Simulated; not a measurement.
**YCu (CsCl-type structure)**

Computed with an electronic-structure code (plane waves, PAW, 500 eV cutoff): r²SCAN, scalar-relativistic, no spin polarisation, 10×10×10 k-mesh, Gaussian smearing of 0.05 eV; PAW files: the program's generated set soft_2.

```
CELL_PARAMETERS angstrom
3.46625 0.00000 0.00000
0.00000 3.46625 0.00000
0.00000 0.00000 3.46625
ATOMIC_POSITIONS crystal
Y 0.00000 0.00000 0.00000
Cu 0.50000 0.50000 0.50000
```

The cell came from substitution into a structure type; no database entry of this phase was matched, which doesn't show that none exists.

The run above is the reference. The same cell was run again with other input settings; several of them aren't fit for production, so the rows show the settings' effect and aren't properties of the material.

```tsv
keys changed	outcome	ΔE (meV/atom)	P (GPa)	gap on the mesh (eV)	cell moment (μB)	largest force component (eV/Å)	SCF iterations	rough core-seconds	new warnings
none (reference)	converged	0.0	0.0	metal	–	0.000	–	–	–
hamiltonian.pseudopotentials: {"kind": "nc"}; basis.ecutrho_ratio: 4 → 12; scf.lower_state_search: "off"	converged	–	-24.3	metal	–	0.000	13	17	cutoff below recommended
accuracy: "high"	converged	0.0	0.0	metal	–	0.000	11	10	–
scf.algorithm: "direct_min"; basis.xc_grid: 2	converged	0.0	0.0	metal	–	0.000	7	27	–
```

ΔE is the energy with the smearing extrapolated to zero. It is left out where the change alters the Hamiltonian or the spin treatment. The varied runs start from atomic densities (corrected by the program's trained start where that serves), with the default search for lower states unless a row changes it.

**Question.** What happens with these changes: basis.ecutwfc: 500 → "58.8 Ry"; kpoints.mp_grid.shift: [0.5, 0.5, 0.5]; scf.lower_state_search: "light"?

**Answer.** outcome converged, ΔE (meV/atom) -4.0, P (GPa) -0.3, gap on the mesh (eV) metal, largest force component (eV/Å) 0.000, SCF iterations 9, rough core-seconds 8.

Other pseudopotential files need their own cutoff; where it is too low, pressure and moments show the cutoff and not the files.

5 further runs (cut off, refused for memory, with changed atoms or starts, or in doubt) are left out.

Hardware used for the timed runs behind this: 2 threads of Arm Neoverse V1. The hosts were shared with other jobs. The program was a development build.
